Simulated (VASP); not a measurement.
MgSe:

```
Mg Se
1.0
     4.25333    0.00000    0.00000
    -2.12666    3.68349    0.00000
     0.00000    0.00000    6.86785
Mg Se
2 2
Cartesian
  2.1267 1.2278 3.4224
  0.0000 2.4557 6.8563
  2.1267 1.2278 6.0220
  0.0000 2.4557 2.5881
```

The cell was built by a generator and needn't be a form met in nature.

Base run:

```yaml
Program: VASP 6.6.1
Functional: PBE
Potentials_or_basis: VASP PAW PBE potentials, release 64 (Mg, Se)
Cutoff: 520 eV
k_mesh: 6 × 6 × 4
Occupations: gaussian, width 0.02 eV
Spin: no spin polarisation
```

Its results: band gap on the k mesh 2.56 eV, direct; pressure 0.0 GPa.

Task: The run is repeated on the same cell with these changes: functional from PBE to HSE06; further incar settings from ALGO = Fast; EDIFF = 1e-07 to ALGO = Normal; EDIFF = 1e-05. What comes out?

Result: Band gap on the k mesh 3.54 eV, direct; pressure -1.1 GPa.

Caveats: the PAW data sets were made with another functional, which shifts forces and pressure a little (some runs).

Wall times with 4 atoms in the input: PBE single point, 8.2 s; HSE06 single point, 2.1 min. They ran on 8 MPI ranks of Intel Xeon Platinum 8559C (Emerald Rapids). Launch command: `mpirun -np 8 vasp_std > vasp.out`. This isn't a like-for-like benchmark. The hosts were shared with other jobs.
